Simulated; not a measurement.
Below is a relaxed structure of Sb3S2. The cell was found from a structure generator's guess, not taken from experiment.

Level of theory: DFT PBE, scalar-relativistic, plane waves, PAW. Cutoff 420 eV, Γ-centred mesh, Gaussian smearing, no spin polarisation.

```
Sb S
1.0
     4.27959    2.47082    2.23371
    -4.27959    2.47082    2.23371
     0.00000   -4.94165    2.23371
Sb S
3 2
Direct
  0.50000 0.00000 0.00000
  0.00000 0.50000 0.00000
  0.00000 0.00000 0.50000
  0.70009 0.70009 0.70009
  0.29991 0.29991 0.29991
```

Energies over the elements count from the elements' standard structures at the same level, with no fitted energy shifts.

Question: Find its symmetry and describe it.

Answer: R-3m (No. 166). Conventional cell: a = 8.559 Å, c = 6.701 Å. Sb has 2 S at 2.63 Å; S is surrounded by 3 Sb at 2.63 Å and 1 S at 2.68 Å.

Question: How far does it lie from the elements in energy?

Answer: +0.10 eV/atom. It can't be a ground state, since the elements alone are lower.

Question: Is it a metal?

Answer: Yes, bands cross the Fermi level on the 12×12×12 mesh.

The last run used a 12×12×12 mesh for its 5-atom cell and Gaussian smearing of 0.10 eV. These runs have no spin–orbit coupling, which can matter for Sb. An odd number of electrons in the primitive cell allows no gap without spin; a larger cell or a magnetic state could open one. The reference form of S is held partly by dispersion forces, which this level lacks. Symmetry constrained the relaxation, so the result can be a saddle point.

Wall-clock times, where recorded: PBE single point (10 atoms), 6.8 s; PBE cell relaxation (3 runs, 5 to 10 atoms), 49 s to 4.7 min each. They ran on one thread of Arm Neoverse V2. Launch command: `dft run input.yaml --threads 1 --pin off --max-ram 2560MiB --backend cpu --events-out ev --progress --plain --runs-dir out`. The times give a sense of scale, and aren't a controlled comparison. The hosts were shared, so the times are rough. The program was a development build.
